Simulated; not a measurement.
**Electron–phonon scattering in BeCo in the Bh ordering**

How good a conductor is BeCo in the Bh ordering when only phonons scatter, and how much computing does the answer need?

Main program and level: unnamed code; DFT PBE, scalar-relativistic, plane waves, PAW.

The structure was built from a prototype and need not be the compound's stable phase.

## Step 1: The structure

Symmetry: P-6m2, No. 187, hexagonal system. The conventional cell has a = 2.388 Å, b = 2.388 Å, c = 3.899 Å, α = 90.00°, β = 90.00°, γ = 120.00°. Nearest to Be lie 6 Be at 2.39 Å and 6 Co at 2.39 Å. Nearest to Co lie 6 Co at 2.39 Å and 6 Be at 2.39 Å. Farther neighbours are not listed.

As a file:

```cif
data_structure
_symmetry_space_group_name_H-M 'P 1'
_symmetry_Int_Tables_number 1
_cell_length_a 2.3878
_cell_length_b 2.3879
_cell_length_c 3.8994
_cell_angle_alpha 90.000
_cell_angle_beta 90.000
_cell_angle_gamma 120.000
_cell_volume 19.25
loop_
_atom_site_label
_atom_site_type_symbol
_atom_site_fract_x
_atom_site_fract_y
_atom_site_fract_z
_atom_site_occupancy
Be1 Be 0.33333 0.66667 0.25000 1
Co2 Co 0.66667 0.33333 0.75000 1
```

## Step 2: Relaxing cell and atoms

The structure is brought to rest under this functional.

input.yaml

```yaml
crystal:
  lattice:
    - [2.38785, 0.0, 0.0]
    - [-1.19393, 2.06794, 0.0]
    - [0.0, 0.0, 3.89937]
  atoms:
    - { symbol: Be, position: [0.33333333, 0.66666667, 0.25] }
    - { symbol: Co, position: [0.66666667, 0.33333333, 0.75], spin: 0.87 }
kpoints:
  mp_grid: { grid: [15, 15, 8] }
hamiltonian:
  xc: pbe
scf:
  occupations: { method: gaussian, width: 0.1 }
output:
  forces: true
  stress: true
  eigenvalues: true
  populations: true
magnetization:
  spin_polarized: true
relax:
  adjacent_minimum: "off"
  f_tol: 0.005
  max_steps: 80
  cell: { stress_tol: 0.05 }
```

On the command line:

```bash
$ dft run input.yaml --threads 4 --pin off --max-ram 8192MiB --backend cpu --events-out ev --progress --plain --runs-dir out
```

Numbers of over 12 decimals in the logs are rounded to 6 here.

Output:

```text
Engine: dft, aarch64-unknown-linux-gnu
Pseudopotentials: kind: paw
Pseudopotential: Be, paw, valence charge 2, recommended cutoff 420 eV (normal), Be.paw
Pseudopotential: Co, paw, valence charge 17, recommended cutoff 420 eV (normal), Co.paw
Functional definition: PBE
  parameter kappa = 0.804
  parameter beta = 0.066725
  exchange = pbe_x(kappa = kappa, mu = beta*pi^2/3)
  correlation = pbe_c(beta = beta)
Crystal: 2 atoms, lattice volume = 19.255 Å³
Basis set: ecut = 420 eV, 373 PW (Γ), exchange–correlation on 32×32×54 points (8 copies of the dense FFT grid, shifted against one another)
Bands: 14, of which v1, the nominal top of the filled ones, is band 10 counted from 1 (9 counted from 0)
Symmetry: 12 space group operations
Space group: P-6m2 (ITA 187), of the structure as read, at distance tolerance 2.7e-5 Å
Magnetic group: BNS 187.209 (UNI 1439), of the structure as read, at distance tolerance 2.7e-5 Å
k-points: 135 of 1800 (time reversal used)
Non-local potential: Be, projectors of the file, l = 0: 2, l = 1: 2, l = 2: 1
Non-local potential: Co, projectors of the file, l = 0: 3, l = 1: 2, l = 2: 3, l = 3: 1
PAW form: soft (Blöchl's): semilocal exchange-correlation on the pseudo side does not see the compensation charge
PAW one-centre angular grid: Be, 110 points (default); XC on 64 Gauss nodes
PAW one-centre angular grid: Co, 590 points (default); XC on 64 Gauss nodes
Initial density: superposition of atomic densities (chi_scale 0.1, normalization cell)
Starting moments: Σ|m| = 0.87 μB on 1 of 2 sites
Initial wavefunctions: pseudopotential atomic-orbital guess
Functional: x = pbe(κ = 0.804, μ = 0.219515), c = pbe(β = 0.066725)
SCF iter   1: F=—  HF=-5219.038454 eV  |F-HF|=—  |Δ(HF+E_count)|=         —  Δρ=7.96e-2 (↑6.35e-2 ↓7.96e-2)  dr2=2.39e0  dr2_m=3.87e-2  M=0.802 μB ∫|m|=0.883 μB  β_m=0.30  ethr=3.10e-3  ⟨swp⟩=4.8  Hψ=18597  notcnv=0
Mixer restart at iter 1: flushing history
preconditioner: auto → none  [metal: Δε(μ)=0.002 eV  Ē_g=8.935 eV  σ=0.100 eV  W_gap=0.01  n_scr=2 (ndim 8)  ℏωp=28.1 eV  f_vac=0.000  D(μ)=2.23/eV (n_scr^D=34)  sad-step TF]
SCF iter   2: F=—  HF=-5218.105493 eV  |F-HF|=—  |Δ(HF+E_count)|=   9.33e-1  Δρ=1.74e-2 (↑1.63e-2 ↓1.74e-2)  dr2=6.39e-2  dr2_m=3.17e-2  M=0.836 μB ∫|m|=0.915 μB  β_m=0.31  ethr=3.10e-3  ⟨swp⟩=2.3  Hψ=8638  notcnv=0  defer=69
SCF iter   3: F=—  HF=-5218.422394 eV  |F-HF|=—  |Δ(HF+E_count)|=         —  Δρ=2.84e-2 (↑2.84e-2 ↓1.32e-2)  dr2=7.03e-2  dr2_m=6.77e-2  M=0.911 μB ∫|m|=1.010 μB  β_m=0.31  ethr=3.36e-4  ⟨swp⟩=2.9  Hψ=7048  notcnv=0  defer=66
Mixer restart at iter 3: flushing history
SCF iter   4: F=—  HF=-5218.716057 eV  |F-HF|=—  |Δ(HF+E_count)|=   2.94e-1  Δρ=1.24e-2 (↑1.24e-2 ↓1.02e-2)  dr2=7.93e-3  dr2_m=2.07e-2  M=0.882 μB ∫|m|=0.989 μB  β_m=0.43  ethr=3.36e-4  ⟨swp⟩=2.0  Hψ=6233  notcnv=0  defer=66
SCF iter   5: F=—  HF=-5218.941800 eV  |F-HF|=—  |Δ(HF+E_count)|=   2.26e-1  Δρ=1.49e-2 (↑1.49e-2 ↓1.32e-2)  dr2=1.19e-1  dr2_m=6.44e-4  M=0.842 μB ∫|m|=0.959 μB  β_m=0.31  ethr=4.17e-5  ⟨swp⟩=2.0  Hψ=7686  notcnv=0  defer=64  recentre
SCF iter   6: F=—  HF=-5218.990205 eV  |F-HF|=—  |Δ(HF+E_count)|=   4.84e-2  Δρ=7.43e-3 (↑3.54e-3 ↓7.43e-3)  dr2=1.85e-2  dr2_m=1.18e-3  M=0.823 μB ∫|m|=0.944 μB  β_m=0.66  ethr=4.17e-5  ⟨swp⟩=2.0  Hψ=7538  notcnv=0  defer=64
SCF iter   7: F=—  HF=-5219.047585 eV  |F-HF|=—  |Δ(HF+E_count)|=   5.74e-2  Δρ=8.90e-3 (↑6.43e-3 ↓8.90e-3)  dr2=3.27e-2  dr2_m=3.93e-4  M=0.786 μB ∫|m|=0.907 μB  β_m=0.81  ethr=4.17e-5  ⟨swp⟩=1.3  Hψ=5533  notcnv=0  defer=63
SCF iter   8: F=—  HF=-5219.065796 eV  |F-HF|=—  |Δ(HF+E_count)|=   1.82e-2  Δρ=5.70e-3 (↑2.46e-3 ↓5.70e-3)  dr2=2.58e-3  dr2_m=2.86e-3  M=0.728 μB ∫|m|=0.847 μB  β_m=0.90  ethr=4.17e-5  ⟨swp⟩=2.3  Hψ=7511  notcnv=0  defer=69
SCF iter   9: F=—  HF=-5219.066544 eV  |F-HF|=—  |Δ(HF+E_count)|=   7.48e-4  Δρ=4.63e-3 (↑3.09e-3 ↓4.63e-3)  dr2=6.63e-4  dr2_m=2.57e-3  M=0.708 μB ∫|m|=0.824 μB  β_m=0.40  ethr=1.36e-5  ⟨swp⟩=1.2  Hψ=4998  notcnv=0  defer=69
SCF iter  10: F=—  HF=-5219.062439 eV  |F-HF|=—  |Δ(HF+E_count)|=   4.10e-3  Δρ=2.46e-3 (↑8.74e-4 ↓2.46e-3)  dr2=4.67e-4  dr2_m=4.28e-4  M=0.694 μB ∫|m|=0.804 μB  β_m=0.49  ethr=3.49e-6  ⟨swp⟩=2.0  Hψ=5756  notcnv=0  defer=68
SCF iter  11: F=—  HF=-5219.065456 eV  |F-HF|=—  |Δ(HF+E_count)|=   3.02e-3  Δρ=1.86e-3 (↑4.31e-4 ↓1.86e-3)  dr2=5.71e-4  dr2_m=1.22e-4  M=0.650 μB ∫|m|=0.756 μB  β_m=0.77  ethr=2.46e-6  ⟨swp⟩=2.1  Hψ=5966  notcnv=0  defer=69
SCF iter  12: F=—  HF=-5219.066954 eV  |F-HF|=—  |Δ(HF+E_count)|=   1.50e-3  Δρ=1.02e-3 (↑1.02e-3 ↓9.81e-4)  dr2=6.08e-4  dr2_m=1.15e-5  M=0.607 μB ∫|m|=0.706 μB  β_m=0.82  ethr=2.46e-6  ⟨swp⟩=2.2  Hψ=5808  notcnv=0  defer=69
SCF iter  13: F=—  HF=-5219.067133 eV  |F-HF|=—  |Δ(HF+E_count)|=   1.79e-4  Δρ=4.05e-4 (↑4.05e-4 ↓2.09e-4)  dr2=6.45e-6  dr2_m=1.64e-5  M=0.595 μB ∫|m|=0.691 μB  β_m=0.91  ethr=2.46e-6  ⟨swp⟩=2.1  Hψ=4954  notcnv=0  defer=70
SCF iter  14: F=—  HF=-5219.067135 eV  |F-HF|=—  |Δ(HF+E_count)|=   1.46e-6  Δρ=3.90e-4 (↑3.66e-4 ↓3.90e-4)  dr2=9.39e-7  dr2_m=2.43e-5  M=0.601 μB ∫|m|=0.699 μB  β_m=0.91  ethr=3.39e-8  ⟨swp⟩=2.0  Hψ=6467  notcnv=0  defer=70
SCF iter  15: F=—  HF=-5219.067136 eV  |F-HF|=—  |Δ(HF+E_count)|=   1.66e-6  Δρ=1.02e-4 (↑3.19e-5 ↓1.02e-4)  dr2=6.62e-7  dr2_m=7.62e-7  M=0.594 μB ∫|m|=0.691 μB  β_m=0.90  ethr=4.94e-9  ⟨swp⟩=2.3  Hψ=6668  notcnv=0  defer=70
SCF iter  16: F=—  HF=-5219.067136 eV  |F-HF|=—  |Δ(HF+E_count)|=   3.18e-8  Δρ=1.69e-5 (↑1.69e-5 ↓1.59e-5)  dr2=1.26e-7  dr2_m=1.23e-9  M=0.595 μB ∫|m|=0.692 μB  β_m=0.80  ethr=3.48e-9  ⟨swp⟩=2.1  Hψ=6019  notcnv=0  defer=70
SCF iter  17: F=—  HF=-5219.067136 eV  |F-HF|=—  |Δ(HF+E_count)|=   1.54e-9  Δρ=2.50e-5 (↑1.65e-5 ↓2.50e-5)  dr2=1.18e-8  dr2_m=7.34e-8  M=0.595 μB ∫|m|=0.692 μB  β_m=0.90  ethr=6.65e-10  ⟨swp⟩=1.6  Hψ=4267  notcnv=0  defer=70
SCF iter  18: F=—  HF=-5219.067136 eV  |F-HF|=—  |Δ(HF+E_count)|=   1.24e-9  Δρ=6.99e-6 (↑5.74e-6 ↓6.99e-6)  dr2=3.62e-10  dr2_m=6.99e-9  M=0.595 μB ∫|m|=0.692 μB  β_m=0.83  ethr=6.19e-11  ⟨swp⟩=2.0  Hψ=6361  notcnv=0  defer=70
SCF iter  19: F=-5219.067136 eV  HF=-5219.067136 eV  |F-HF|=3.64e-10  |Δ(HF+E_count)|=  1.91e-11  Δρ=1.53e-6 (↑1.53e-6 ↓2.15e-7)  dr2=4.15e-10  dr2_m=9.03e-11  M=0.595 μB ∫|m|=0.692 μB  ethr=1.90e-12  ⟨swp⟩=2.0  Hψ=12217  notcnv=0
SCF 1 converged in 19 iterations: F = -5219.067136 eV  dr2 = 4.15e-10
  greatest PAW one-centre occupation: 1.000 electrons in one spin orbital (limit 2), on the Co atom at site 1 (counted from 0), in its partial waves of l = 1
[...]
SCF iter   9: F=—  HF=-5219.202889 eV  |F-HF|=—  |Δ(HF+E_count)|=   3.06e-7  Δρ=1.14e-5 (↑1.14e-5 ↓3.57e-6)  dr2=1.26e-8  dr2_m=8.65e-9  M=0.168 μB ∫|m|=0.206 μB  β_m=0.93  ethr=2.27e-9  ⟨swp⟩=2.7  Hψ=6561  notcnv=0  defer=3
iter 10 did not close the SCF: its close was put off for a magnetic moment that had not settled (scf_convergence_deferred on its scf_iter line)
SCF iter  10: F=-5219.202889 eV  HF=-5219.202889 eV  |F-HF|=1.25e-8  |Δ(HF+E_count)|=   5.77e-9  Δρ=7.79e-6 (↑2.16e-6 ↓7.79e-6)  dr2=1.42e-8  dr2_m=1.56e-9  M=0.168 μB ∫|m|=0.206 μB  β_m=0.96  ethr=6.65e-11  ⟨swp⟩=3.1  Hψ=14939  notcnv=0
SCF iter  11: F=-5219.202889 eV  HF=-5219.202889 eV  |F-HF|=9.94e-10  |Δ(HF+E_count)|=   1.07e-9  Δρ=1.60e-6 (↑1.27e-6 ↓1.60e-6)  dr2=1.18e-9  dr2_m=7.78e-12  M=0.168 μB ∫|m|=0.206 μB  ethr=6.65e-11  ⟨swp⟩=2.0  Hψ=11245  notcnv=0
SCF 3 converged in 11 iterations: F = -5219.202889 eV  dr2 = 1.18e-9
relax step   3: F+E_penalty+E_count = -5219.20288876 eV  Δ(F+E_penalty+E_count) = -4.644e-2 eV  max|allowed force component| = 2.776e-17 eV/Å  Δτ_max = 0.0000 Å  P = +1.545 GPa  Ω = 18.062 Å³  energy of the carried Pulay correction = +9.028e-4 eV  (11 SCF iters, dr2 threshold 2.00e-7 eV, accepted)
[...]
relax step   4: F+E_penalty+E_count = -5219.20451242 eV  Δ(F+E_penalty+E_count) = -1.624e-3 eV  max|allowed force component| = 3.238e-17 eV/Å  Δτ_max = 0.0000 Å  P = -0.934 GPa  Ω = 18.269 Å³  energy of the carried Pulay correction = +7.649e-4 eV  (10 SCF iters, dr2 threshold 2.00e-7 eV, accepted)
[...]
relax step   5: F+E_penalty+E_count = -5219.20486393 eV  Δ(F+E_penalty+E_count) = -3.515e-4 eV  max|allowed force component| = 4.626e-18 eV/Å  Δτ_max = 0.0000 Å  P = +0.064 GPa  Ω = 18.178 Å³  energy of the carried Pulay correction = +8.286e-4 eV  (11 SCF iters, dr2 threshold 2.00e-7 eV, accepted)
[...]
relax step   6: F+E_penalty+E_count = -5219.20486284 eV  Δ(F+E_penalty+E_count) = +1.088e-6 eV  max|allowed force component| = 9.252e-18 eV/Å  Δτ_max = 0.0000 Å  P = -0.004 GPa  Ω = 18.185 Å³  energy of the carried Pulay correction = +8.233e-4 eV  (7 SCF iters, dr2 threshold 5.59e-8 eV, accepted)
[...]
relax step   7: F+E_penalty+E_count = -5219.20460292 eV  Δ(F+E_penalty+E_count) = +2.599e-4 eV  max|allowed force component| = 1.850e-17 eV/Å  Δτ_max = 0.0000 Å  P = +0.010 GPa  Ω = 18.185 Å³  stress off target by 6.64e-2 GPa  SCF on the basis re-selected at this cell (its energy is not comparable with the rows above)  (12 SCF iters)
[...]
relax step   8: F+E_penalty+E_count = -5219.20460523 eV  Δ(F+E_penalty+E_count) = -2.309e-6 eV  max|allowed force component| = 5.089e-17 eV/Å  Δτ_max = 0.0000 Å  P = +0.001 GPa  Ω = 18.185 Å³  energy of the carried Pulay correction = +4.898e-8 eV  (6 SCF iters, dr2 threshold 1.10e-8 eV, accepted)
iter 1 solved again at ethr=5.48e-9 eV; its pass at ethr=3.10e-3 eV (dr2=1.04e-6 eV) is discarded
SCF iter   1: F=—  HF=-5219.204605 eV  |F-HF|=—  |Δ(HF+E_count)|=         —  Δρ=1.16e-6 (↑1.16e-6 ↓9.40e-7)  dr2=1.50e-10  dr2_m=2.09e-11  M=0.145 μB ∫|m|=0.179 μB  β_m=0.65  ethr=5.48e-9  ⟨swp⟩=4.0  Hψ=31611  notcnv=0
preconditioner: auto → none  [metal: Δε(μ)=0.014 eV  Ē_g=9.498 eV  σ=0.100 eV  W_gap=0.08  n_scr=2 (ndim 8)  ℏωp=28.9 eV  f_vac=0.000  D(μ)=1.71/eV (n_scr^D=22)]
SCF iter   2: F=—  HF=-5219.204605 eV  |F-HF|=—  |Δ(HF+E_count)|=  2.00e-10  Δρ=7.40e-7 (↑7.40e-7 ↓1.64e-7)  dr2=5.41e-11  dr2_m=2.66e-11  M=0.145 μB ∫|m|=0.179 μB  β_m=0.48  ethr=1.00e-12  ⟨swp⟩=2.6  Hψ=6815  notcnv=0
SCF iter   3: F=—  HF=-5219.204605 eV  |F-HF|=—  |Δ(HF+E_count)|=  2.73e-12  Δρ=6.01e-7 (↑2.12e-7 ↓6.01e-7)  dr2=2.59e-11  dr2_m=2.13e-11  M=0.145 μB ∫|m|=0.179 μB  β_m=0.51  ethr=1.00e-12  ⟨swp⟩=2.1  Hψ=5032  notcnv=0
SCF iter   4: F=—  HF=-5219.204605 eV  |F-HF|=—  |Δ(HF+E_count)|=    0.00e0  Δρ=2.61e-7 (↑2.61e-7 ↓1.90e-7)  dr2=9.60e-13  dr2_m=8.25e-12  M=0.145 μB ∫|m|=0.179 μB  β_m=0.70  ethr=1.00e-12  ⟨swp⟩=1.0  Hψ=3788  notcnv=0
SCF iter   5: F=-5219.204605 eV  HF=-5219.204605 eV  |F-HF|=2.73e-12  |Δ(HF+E_count)|=  4.55e-12  Δρ=1.12e-7 (↑1.12e-7 ↓7.52e-8)  dr2=4.44e-12  dr2_m=3.22e-13  M=0.145 μB ∫|m|=0.179 μB  ethr=1.00e-12  ⟨swp⟩=3.3  Hψ=13681  notcnv=0
SCF 9 converged in 5 iterations: F = -5219.204605 eV  dr2 = 4.44e-12
relax step   9: F+E_penalty+E_count = -5219.20460475 eV  Δ(F+E_penalty+E_count) = +4.793e-7 eV  max|allowed force component| = 5.551e-17 eV/Å  Δτ_max = 0.0000 Å  P = +0.001 GPa  Ω = 18.185 Å³  stress off target by 2.28e-3 GPa  SCF on the basis re-selected at this cell (its energy is not comparable with the rows above)  (5 SCF iters)
basis re-selected at this cell: Δ(F+E_penalty+E_count) = +4.793e-7 eV, ΔP = -0.000 GPa vs the last step (what re-selecting the basis moved, of the pressure what is left beyond the Pulay correction that the steps carried, after the strain that the cell walked since its last selection, with what the two solves' SCF thresholds leave and, on support functions, any second-order correction that the steps lacked; it is no m [...]
SCF converged after 5 iterations
Magnetization: 0.1447 μB (9.5724 up, 9.4276 down)
Absolute magnetization: 0.1792 μB (∫|ρ↑−ρ↓|, with the PAW one-centre terms)
Spin contamination: 0.0017 ħ² per cell (⟨S²⟩ above its minimum at these occupations)
Per-site moments (μB) at R_I (Å): [(-0.0076667, 0.930863), (0.160752, 0.930863)]
Free energy (F): -5219.204605 eV
Harris-Foulkes:  -5219.204605 eV  (|F-HF|=2.73e-12)
Internal energy: -5219.196073 eV  (E = F + TS)
E sigma→0 (E₀):  -5219.200339 eV
Entropy (-TS):   -0.008532 eV (-4.266 meV/atom)
Fermi energy:    14.219685 eV
--- Per-component energies (eV) ---
  E_band       = -295.307757
  E_kinetic    = 477.808023
  E_local      = -3660.115316  (includes V_loc(G=0)·N_el)
  E_nonlocal   = 456.907079
  E_hartree    = 1573.745296
  E_xc         = -179.861502
  E_vxc        = -227.473209  (∫ρ·V_xc dr)
  E_paw        = -1574.338565  (= ΣΔE_a)
  E_vpaw       = -489.925195  (= ΣTr[D̂ρ^β])
  E_aug_tail   = 0.000109  (compensation charges beyond the density's cutoff)
  E_ewald      = -2313.341197
  E_smearing   = -0.008532  (= −TS)
  E_closure    = -0.000000  (closes the sum)
  Σ components = -5219.204605   (vs F -5219.204605, Δ=0.00e0)
--- Forces (eV/Å), atoms counted from 1 ---
  atom   1  Be     0.00000000     0.00000000     0.00000000
  atom   2  Co    -0.00000000    -0.00000000     0.00000000
  max |Σ_I F_I| component: 1.85e-17 eV/Å
--- Stress (GPa, compression-positive) ---
        0.002277      -0.000000       0.000000
       -0.000000       0.002277       0.000000
        0.000000       0.000000      -0.000136
  P = ⅓ Tr σ = 0.0015 GPa (0.015 kbar)
--- Band table (eV; the first three rows and the last of 270) ---
  k-point 0 ↑: bands = [... 6 lower, 12.5826, 12.5826, 13.6149, 14.0978, 14.0978, 21.5458, 29.3770, 29.3770]
  k-point 1 ↑: bands = [... 6 lower, 12.5880, 12.5880, 13.2485, 14.0838, 14.0838, 22.4261, 29.3996, 29.3996]
  k-point 2 ↑: bands = [... 6 lower, 12.6012, 12.6012, 12.7059, 14.0502, 14.0502, 24.5815, 29.4495, 29.4495]
  k-point 134 ↓: bands = [... 6 lower, 11.7415, 12.2554, 13.7993, 14.8104, 18.3409, 19.1176, 21.3215, 22.6812]
--- Relaxed structure (7 steps of the walk, 7 accepted, 2 SCFs on fresh bases) ---
  F+E_penalty+E_count = -5219.20460475 eV   max|allowed force component| = 5.551e-17 eV/Å   (the final SCF, on the basis selected at the relaxed cell)
  cell:  # Å, volume = 18.1854 Å³
    - [2.440619, 2.9505450394641524e-6, 0.0]
    - [-1.220312, 2.113637, 0.0]
    - [0.0, 0.0, 3.525263]
  atoms:
    - { symbol: Be, position: [0.333333, 0.666667, 0.250000] }
    - { symbol: Co, position: [0.666667, 0.333333, 0.750000] }
--- Löwdin populations: 2 sites ---
  site symbol       q [e]    m [muB]
     0     Be      1.0470    -0.0017
     1     Co     17.2084     0.1610
  spilling = 0.039191 (of n_electrons = 19.000000)
```

The job ended after 25 s (4 threads of Arm Neoverse V2, shared host; peak memory 0.43 GiB; 92 s of CPU time).

Relaxation path:

| step | energy less that of the first step (eV) | largest force component (eV/Å) | pressure (GPa) | volume (Å³) |
| --- | --- | --- | --- | --- |
| 1 | 0.0000 | 0.0000 | -6.36 | 19.25 |
| 2 | -0.0893 | 0.0000 | -3.39 | 18.69 |
| 3 | -0.1358 | 0.0000 | 1.55 | 18.06 |
| 4 | -0.1374 | 0.0000 | -0.93 | 18.27 |
| 5 | -0.1377 | 0.0000 | 0.06 | 18.18 |
| 6 | -0.1377 | 0.0000 | 0.00 | 18.19 |
| 7* | -0.1375 | 0.0000 | 0.01 | 18.19 |
| 8 | -0.1375 | 0.0000 | 0.00 | 18.19 |
| 9* | -0.1375 | 0.0000 | 0.00 | 18.19 |

Relaxation steps marked * repeat the geometry before them on a plane-wave basis chosen anew for their cell, so energy and pressure can jump there.

Forces are held to the 12 operations that the run works with; a distortion that breaks them can't arise in this run.

| conventional cell, symmetrised | before | after | change |
| --- | --- | --- | --- |
| a (Å) | 2.388 | 2.441 | +2.2 % |
| b (Å) | 2.388 | 2.441 | +2.2 % |
| c (Å) | 3.899 | 3.525 | -9.6 % |
| volume (Å³/atom) | 9.63 | 9.09 | -5.6 % |

The relaxed structure:

```xyz
2
Lattice="2.4406 0.0000 0.0000 -1.2203 2.1136 0.0000 0.0000 0.0000 3.5253" Properties=species:S:1:pos:R:3 pbc="T T T"
Be    0.0000    1.4091    0.8813
Co    1.2203    0.7045    2.6439
```

Numbers from this step:

```
magnetization          : 0.1447 μB
absolute magnetization : 0.1792 μB
site moments           : -0.007667, 0.1608 μB
pressure               : 0.001473 GPa
volume per atom        : 9.093 Å³
metallic on mesh       : yes
gap on the k-mesh      : 0 eV
```

The largest force is now zero by symmetry and the largest stress component 0.0023 GPa.

(Part 1 of 6 ends here.)

[Logs are printed without paths, hosts, clocks, repeated set-up lines and the standing remarks that a program may print on its own settings, such as how far it seeks lower states.]

[Hosts, paths, dates, database ids (printed as entryN), source tags and the programs' standing remarks are cut or masked in the printed files.]
